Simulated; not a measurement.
Method: DFT PBE, scalar-relativistic, plane waves, PAW. Cutoff 420 eV, Γ-centred meshes of about 0.25 Å⁻¹ or finer for metals and 0.3 Å⁻¹ for insulators (2π included), Gaussian smearing. No spin polarisation.

These are static total energies at zero pressure.

Compare these two cells of Ti3AlB3, each relaxed at this level.

1.

Space group P4/mmm (No. 123). a = 3.184 Å, b = 3.184 Å, c = 8.666 Å, α = 90.00°, β = 90.00°, γ = 90.00°
```csv
atom,site,symmetry,x,y,z
Ti,2h,4mm,0.5000,0.5000,0.2591
Ti,1a,4/mmm,0.0000,0.0000,0.0000
Al,1b,4/mmm,0.0000,0.0000,0.5000
B,2g,4mm,0.0000,0.0000,0.2607
B,1c,4/mmm,0.5000,0.5000,0.0000
```

2.

Space group P3m1 (No. 156). a = 3.087 Å, b = 3.087 Å, c = 10.286 Å, α = 90.00°, β = 90.00°, γ = 120.00°
| atom | site | symmetry | x | y | z |
| --- | --- | --- | --- | --- | --- |
| Ti | 1b | 3m. | 0.3333 | 0.6667 | 0.3139 |
| Ti | 1c | 3m. | 0.6667 | 0.3333 | 0.5582 |
| Ti | 1b | 3m. | 0.3333 | 0.6667 | 0.0056 |
| Al | 1a | 3m. | 0.0000 | 0.0000 | 0.7865 |
| B | 1a | 3m. | 0.0000 | 0.0000 | 0.4428 |
| B | 1c | 3m. | 0.6667 | 0.3333 | 0.1557 |
| B | 1a | 3m. | 0.0000 | 0.0000 | 0.1554 |

Task: Which would you expect to be lower, and how large is the difference?

Result: Cell 2 is lower, by 264 meV/atom. Cell 1 has space group P4/mmm (No. 123), 12.6 Å³/atom and no gap on its mesh; cell 2 has space group P3m1 (No. 156), 12.1 Å³/atom and no gap. Counting B atoms around Al and Ti (those within 1.25 times the shortest such distance or 1.15 times the sum of covalent radii; a plus sign parts nearer from farther groups; the shortest distance is added where it is long for a bond; a slash parts the counts of unlike sites), cell 1 has Ti 5/6, Al 2 and cell 2 has Ti 3/6/9, Al 2+3 from 3.5 Å. Cell 2 holds B–B nets (shortest 1.78 Å); in cell 1 the shortest B–B distance is 3.18 Å. The denser one is the lower, and pressure would at first widen the difference. In cell 1, Ti on a site of symmetry 4mm is surrounded by 5 B at 2.25 Å and 4 Al at 3.07 Å; around Al lie 2 B at 2.07 Å and 8 Ti at 3.07 Å; B on a site of symmetry 4mm has 1 Al at 2.07 Å and 5 Ti at 2.25–2.26 Å; 2 more sites not described. In cell 2, Ti on its first site has 3 B at 2.22 Å and 6 B at 2.41–2.42 Å; around Al lie 6 Ti at 2.87–2.95 Å and 6 Al at 3.09 Å; around B on its first site lie 6 Ti at 2.14–2.22 Å; 4 more sites not described. Both come from trial cells of a structure search, whose lowest cell (P-3m1, 11.8 Å³/atom) lies 139 meV/atom below the lower of the two.

Trial moments fell under 0.15 μB along the way in P4/mmm and P3m1; another start might hold them. Cells relaxed within their symmetry can be saddle points. Some candidate types were left out of the draw beforehand, so a known form may be missing.

Wall times, where recorded: PBE single point (2 runs, 7 atoms), 9.1 to 10 s each; PBE cell relaxation (3 runs, 7 to 14 atoms), 40 to 88 s each. They ran on one thread of Intel Xeon Platinum 8488C (Sapphire Rapids). Launch command: `dft run input.yaml --threads 1 --pin off --max-ram 2560MiB --backend cpu --events-out ev --progress --plain --runs-dir out`. Each time covers all that its run computed. The hosts were shared, so the times are rough. The program was a development build.
